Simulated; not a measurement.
Slab of fcc Cu (111), 5 layers

The slab is cut from the fcc crystal, the stable phase, as relaxed on PAW files (11.44 Å³/atom), with 16 Å of vacuum and a dipole correction:

```xyz
5
Lattice="2.5288 0.0000 0.0000 -1.2644 2.1900 0.0000 0.0000 0.0000 24.2592" Properties=species:S:1:pos:R:3 pbc="T T T"
Cu    1.8966    0.3650    8.0000
Cu   -0.6322    1.8250   10.0648
Cu    0.6322    1.0950   12.1296
Cu    1.8966    0.3650   14.1944
Cu   -0.6322    1.8250   16.2592
```

All numbers are r²SCAN results (scalar-relativistic) from the program, with a Γ-centred 18×18×1 k mesh, Fermi–Dirac smearing of 0.05 eV, no spin polarisation. Methods: LAPW: all electrons, basis error target 1 meV/atom; PAW: frozen-core files, cutoff 500 eV.

The bulk energy comes from a cell in the slab's orientation on a 18×18×7 mesh. The surface energy is (E(slab) − N·E(bulk))/2A at zero smearing, the mean of both faces; thin slabs carry quantum-size effects.

The PAW files were made under PBE.

Q: As cut, the LAPW slab lies 1.109 eV above 5 atoms of bulk. What surface energy is that?

A: Over two faces of 5.54 Å² it is 100.1 meV/Å², and times 16.02 J/m² per eV/Å² that gives γ = 1.603 J/m².

```csv
method,γ as cut (J/m²),γ relaxed (J/m²),Φ as cut (eV),Φ relaxed (eV)
LAPW,1.603,1.601,4.86,4.85
PAW,1.601,1.599,4.86,4.85
```

Q: How do the spacings between the planes relax?

A: From the bottom face up: d12 -0.9 % of 2.065 Å, d23 -0.5 % of 2.065 Å, d34 -0.5 % of 2.065 Å, d45 -0.9 % of 2.065 Å.

Q: What changes if the images along the normal are cut off in place of the dipole correction?

A: LAPW then gives: no gap, work function 4.85 eV; PAW: no gap, work function 4.85 eV.

Q: What changes if the vacuum is set to 11 Å?

A: LAPW then gives: no gap, work function 4.85 eV; PAW: no gap, work function 4.85 eV. The program warns that the vacuum is too thin.

Q: A 2p core hole is made on one atom of each kind in every 1×1 cell (PAW hole dataset, neutral cell, valence without spin). What does it cost by layer?

A: layer 1 942.57 eV, layer 2 942.90 eV, layer 3 942.89 eV. Shifts between layers mean more than the absolute values, and a whole layer of holes screens otherwise than one hole.

Time and hardware: 11 timed runs behind this (inputs of 3 to 5 atoms) needed 8.4 s to 1.7 min of wall time each (median 48 s), on 2 threads of Intel Xeon 6975P-C (Granite Rapids). Launch command: `dft run input.yaml --threads 2 --pin off --max-ram 4096MiB --backend cpu --events-out ev --progress --plain --runs-dir out`. The hosts were shared, and the program was a development build.
